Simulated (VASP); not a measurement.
**Input and output of a VASP r²SCAN single-point calculation on CsI (strained rocksalt)**

INCAR

```
ISMEAR = 0
EDIFF = 1E-7
ENCUT = 520
NBANDS = 15
LWAVE = .FALSE.
LREAL = .FALSE.
PREC = Accurate
ISIF = 2
NSW = 0
SIGMA = 0.01
LASPH = .TRUE.
LCHARG = .FALSE.
ALGO = Normal
NELM = 120
IBRION = -1
METAGGA = R2SCAN
```

KPOINTS

```
KPOINTS created by Atomic Simulation Environment
0
Gamma
6 6 6
0 0 0
```

KPOINTS_OPT

```
special points
6
Reciprocal
0.0000000000 0.0000000000 0.0000000000 1
0.5000000000 0.0000000000 0.5000000000 1
0.6250000000 0.2500000000 0.6250000000 1
0.3750000000 0.3750000000 0.7500000000 1
0.5000000000 0.5000000000 0.5000000000 1
0.5000000000 0.2500000000 0.7500000000 1
```

POSCAR

```
Cs I
 1.0000000000000000
     0.0000000000000000    4.0368702800999996    4.0368702800999996
     4.0368702800999996    0.0000000000000000    4.0368702800999996
     4.0368702800999996    4.0368702800999996    0.0000000000000000
 Cs  I
   1   1
Cartesian
  0.0000000000000000  0.0000000000000000  0.0000000000000000
  4.0368702800999996  4.0368702800999996  4.0368702800999996
```

VASP ran with the recommended PBE PAW datasets (16 valence electrons in the cell).

Command

```
mpirun -np 1 vasp_std
```

OSZICAR

```
N       E                     dE             d eps       ncg     rms          rms(c)
DAV:   1     0.454572187945E+02    0.45457E+02   -0.59053E+03   480   0.865E+02
DAV:   2    -0.459076164458E+02   -0.91365E+02   -0.83523E+02   651   0.141E+02
DAV:   3    -0.561145669438E+02   -0.10207E+02   -0.10167E+02   648   0.523E+01
DAV:   4    -0.562893748340E+02   -0.17481E+00   -0.17479E+00   565   0.817E+00
DAV:   5    -0.562918498543E+02   -0.24750E-02   -0.24750E-02   671   0.103E+00    0.200E+00
DAV:   6    -0.530952336384E+02    0.31966E+01   -0.46293E-01   480   0.445E+00    0.183E+00
DAV:   7    -0.530687151476E+02    0.26518E-01   -0.29484E-01   592   0.242E+00    0.842E-01
DAV:   8    -0.530741579386E+02   -0.54428E-02   -0.27438E-02   557   0.862E-01    0.564E-01
DAV:   9    -0.530820422207E+02   -0.78843E-02   -0.93443E-03   494   0.682E-01    0.143E-01
DAV:  10    -0.530821650597E+02   -0.12284E-03   -0.14758E-03   641   0.167E-01    0.743E-02
DAV:  11    -0.530825795554E+02   -0.41450E-03   -0.47689E-04   480   0.166E-01    0.226E-02
DAV:  12    -0.530825762975E+02    0.32579E-05   -0.13030E-05   592   0.208E-02    0.505E-03
DAV:  13    -0.530825803922E+02   -0.40947E-05   -0.58806E-06   487   0.159E-02    0.143E-03
DAV:  14    -0.530825800369E+02    0.35537E-06   -0.21776E-07   641   0.218E-03    0.529E-04
DAV:  15    -0.530825800579E+02   -0.21058E-07   -0.20028E-08   380   0.112E-03
   1 F= -.53082580E+02 E0= -.53082580E+02  d E =-.939663E-49
       N       E                     dE             ncg
DAV:   1     0.167795950802E+03   -0.21149E+04      180
DAV:   2    -0.381479456981E+03   -0.54928E+03      276
DAV:   3    -0.431033819871E+03   -0.49554E+02      236
DAV:   4    -0.431827653981E+03   -0.79383E+00      201
DAV:   5    -0.431838212997E+03   -0.10559E-01      244
DAV:   6    -0.431838518227E+03   -0.30523E-03      245
DAV:   7    -0.431838523801E+03   -0.55740E-05      244
DAV:   8    -0.431838524062E+03   -0.26079E-06      198
DAV:   9    -0.431838524076E+03   -0.13817E-07      182
```

From OUTCAR

```
k-points           NKPTS =     16   k-points in BZ     NKDIM =     16   number of bands    NBANDS=     15

   NELECT =      16.0000    total number of electrons

   dimension x,y,z NGX =    42 NGY =   42 NGZ =   42
   dimension x,y,z NGXF=    84 NGYF=   84 NGZF=   84

  energy-cutoff  :      520.00
  volume of cell :      131.57
      direct lattice vectors                 reciprocal lattice vectors
     0.000000000  4.036870280  4.036870280    -0.123858327  0.123858327  0.123858327
     4.036870280  0.000000000  4.036870280     0.123858327 -0.123858327  0.123858327
     4.036870280  4.036870280  0.000000000     0.123858327  0.123858327 -0.123858327

 k-points in reciprocal lattice and weights: KPOINTS created by Atomic Simulation Env
   0.00000000  0.00000000  0.00000000       0.005
   0.16666667  0.00000000  0.00000000       0.037
   0.33333333  0.00000000  0.00000000       0.037
   0.50000000  0.00000000  0.00000000       0.019
   0.16666667  0.16666667  0.00000000       0.028
   0.33333333  0.16666667  0.00000000       0.111
   0.50000000  0.16666667  0.00000000       0.111
  -0.33333333  0.16666667  0.00000000       0.111
   ...

 E-fermi :  -1.3791

 k-point     1 :       0.0000    0.0000    0.0000
  band No.  band energies     occupation
      1     -22.1841      2.00000
      2     -11.8909      2.00000
      3      -8.5957      2.00000
      4      -8.5957      2.00000
      5      -8.5957      2.00000
      6      -1.4808      2.00000
      7      -1.4808      2.00000
      8      -1.4808      2.00000
      9       2.7647      0.00000
     10       4.6803      0.00000
     11       4.6803      0.00000
     12       4.6803      0.00000
     13       5.3182      0.00000
     14       5.3182      0.00000
     15       7.4936      0.00000

 k-point     2 :       0.1667    0.0000    0.0000
  band No.  band energies     occupation
      1     -22.1830      2.00000
      2     -11.8968      2.00000
      3      -8.5965      2.00000
      4      -8.5965      2.00000
      5      -8.5887      2.00000
      6      -1.6640      2.00000
      7      -1.5457      2.00000
      8      -1.5457      2.00000
      9       3.2283      0.00000
     10       4.6050      0.00000
     11       4.9214      0.00000
     12       4.9214      0.00000
     13       5.6389      0.00000
     14       5.6389      0.00000
     15       8.1975      0.00000

 k-point     3 :       0.3333    0.0000    0.0000
  band No.  band energies     occupation
      1     -22.1808      2.00000
      2     -11.9085      2.00000
      3      -8.5979      2.00000
      4      -8.5979      2.00000
      5      -8.5748      2.00000
      6      -1.9722      2.00000
      7      -1.6680      2.00000
      8      -1.6680      2.00000
      9       4.1731      0.00000
     10       4.7611      0.00000
     11       5.5915      0.00000
     12       5.5915      0.00000
     13       6.4602      0.00000
     14       6.4602      0.00000
     15       8.0025      0.00000

 k-point     4 :       0.5000    0.0000    0.0000
  band No.  band energies     occupation
      1     -22.1797      2.00000
      2     -11.9143      2.00000
      3      -8.5986      2.00000
      4      -8.5986      2.00000
      5      -8.5678      2.00000
      6      -2.1063      2.00000
      7      -1.7260      2.00000
      8      -1.7260      2.00000
      9       4.5983      0.00000
     10       5.0881      0.00000
     11       6.2447      0.00000
     12       6.2447      0.00000
     13       7.0983      0.00000
     14       7.0983      0.00000
     15       7.5841      0.00000

 k-point     5 :       0.1667    0.1667    0.0000
  band No.  band energies     occupation
      1     -22.1826      2.00000
      2     -11.8952      2.00000
      3      -8.6060      2.00000
      4      -8.6060      2.00000
      5      -8.5811      2.00000
      6      -1.7488      2.00000
      7      -1.5149      2.00000
      8      -1.5149      2.00000
      9       3.2962      0.00000
     10       4.2495      0.00000
     11       5.1908      0.00000
     12       5.1908      0.00000
     13       5.4696      0.00000
     14       5.9938      0.00000
     15       8.3852      0.00000

 k-point     6 :       0.3333    0.1667    0.0000
  band No.  band energies     occupation
      1     -22.1808      2.00000
      2     -11.8979      2.00000
      3      -8.6120      2.00000
      4      -8.6101      2.00000
      5      -8.5892      2.00000
      6      -1.9047      2.00000
      7      -1.6228      2.00000
      8      -1.5899      2.00000
      9       3.9938      0.00000
     10       4.1967      0.00000
     11       5.7345      0.00000
     12       5.8528      0.00000
     13       5.9098      0.00000
     14       6.6146      0.00000
     15       8.0406      0.00000

 k-point     7 :       0.5000    0.1667    0.0000
  band No.  band energies     occupation
      1     -22.1794      2.00000
      2     -11.9022      2.00000
      3      -8.6207      2.00000
      4      -8.6084      2.00000
      5      -8.5888      2.00000
      6      -1.9995      2.00000
      7      -1.7218      2.00000
      8      -1.6900      2.00000
      9       4.4593      0.00000
     10       4.9200      0.00000
     11       6.1167      0.00000
     12       6.3862      0.00000
     13       6.5269      0.00000
     14       6.8478      0.00000
     15       7.3925      0.00000

 k-point     8 :      -0.3333    0.1667    0.0000
  band No.  band energies     occupation
      1     -22.1797      2.00000
      2     -11.9037      2.00000
      3      -8.6298      2.00000
      4      -8.5988      2.00000
      5      -8.5773      2.00000
      6      -2.0041      2.00000
      7      -1.7182      2.00000
      8      -1.6623      2.00000
      9       4.4990      0.00000
     10       4.8019      0.00000
     11       5.7547      0.00000
     12       5.9537      0.00000
     13       6.4549      0.00000
     14       7.3242      0.00000
     15       7.5052      0.00000

 k-point     9 :      -0.1667    0.1667    0.0000
  band No.  band energies     occupation
      1     -22.1815      2.00000
      2     -11.9011      2.00000
      3      -8.6176      2.00000
      4      -8.5929      2.00000
      5      -8.5773      2.00000
      6      -1.8602      2.00000
      7      -1.6488      2.00000
      8      -1.5571      2.00000
      9       3.7913      0.00000
     10       4.4875      0.00000
     11       5.1244      0.00000
     12       5.6295      0.00000
     13       5.8534      0.00000
     14       6.3624      0.00000
     15       8.2552      0.00000

 k-point    10 :       0.3333    0.3333    0.0000
  band No.  band energies     occupation
      1     -22.1798      2.00000
      2     -11.8825      2.00000
      3      -8.6331      2.00000
      4      -8.6269      2.00000
      5      -8.6269      2.00000
      6      -1.8758      2.00000
      7      -1.5639      2.00000
      8      -1.5639      2.00000
      9       3.6919      0.00000
     10       4.2051      0.00000
     11       5.8289      0.00000
     12       6.4611      0.00000
     13       6.4611      0.00000
     14       6.7989      0.00000
     15       7.3313      0.00000

 k-point    11 :       0.5000    0.3333    0.0000
  band No.  band energies     occupation
      1     -22.1787      2.00000
      2     -11.8775      2.00000
      3      -8.6719      2.00000
      4      -8.6279      2.00000
      5      -8.6226      2.00000
      6      -1.8135      2.00000
      7      -1.6694      2.00000
      8      -1.6171      2.00000
      9       3.7922      0.00000
     10       4.9136      0.00000
     11       6.0679      0.00000
     12       6.2559      0.00000
     13       6.3770      0.00000
     14       6.8637      0.00000
     15       7.4027      0.00000

 k-point    12 :      -0.3333    0.3333    0.0000
  band No.  band energies     occupation
      1     -22.1787      2.00000
      2     -11.8882      2.00000
      3      -8.6693      2.00000
      4      -8.6139      2.00000
      5      -8.5988      2.00000
      6      -1.8896      2.00000
      7      -1.7060      2.00000
      8      -1.6931      2.00000
      9       4.3773      0.00000
     10       5.1296      0.00000
     11       5.7168      0.00000
     12       6.0797      0.00000
     13       6.3038      0.00000
     14       7.0795      0.00000
     15       8.0030      0.00000

 k-point    13 :       0.5000    0.5000    0.0000
  band No.  band energies     occupation
      1     -22.1784      2.00000
      2     -11.8650      2.00000
      3      -8.6991      2.00000
      4      -8.6375      2.00000
      5      -8.6375      2.00000
      6      -1.7736      2.00000
      7      -1.5802      2.00000
      8      -1.5802      2.00000
      9       3.4815      0.00000
     10       4.8120      0.00000
     11       6.0515      0.00000
     12       6.3252      0.00000
     13       6.4292      0.00000
     14       7.1454      0.00000
     15       7.1454      0.00000

 ...

  Total       -0.6339324     -0.6339324     -0.6339324     -0.0000000      0.0000000      0.0000000
  in kB       -7.7195000     -7.7195000     -7.7195000     -0.0000000      0.0000000      0.0000000
  external PRESSURE =      -7.7195000 kB  Pullay stress =       0.0000000 kB

 POSITION                                       TOTAL-FORCE (eV/Angst)
 -----------------------------------------------------------------------------------
      0.00000      0.00000      0.00000         0.000000      0.000000      0.000000
      4.03687      4.03687      4.03687        -0.000000     -0.000000      0.000000
 -----------------------------------------------------------------------------------
    total drift:                               -0.000000     -0.000000     -0.000000

  FREE ENERGIE OF THE ION-ELECTRON SYSTEM (eV)
  ---------------------------------------------------
  free  energy   TOTEN  =       -53.0825800579 eV

  energy  without entropy=      -53.0825800579  energy(sigma->0) =      -53.08258006
```

```yaml
gap_between_bands_v_and_c: 4.25 eV
least_direct_gap: 4.25 eV
pressure: -0.8 GPa
```

Band v is the last that the valence electrons fill when counted band by band, and c is the next.

The run took about 2.2 min on one core of a shared host (Intel Xeon Platinum 8488C) and held 0.3 GiB at most.
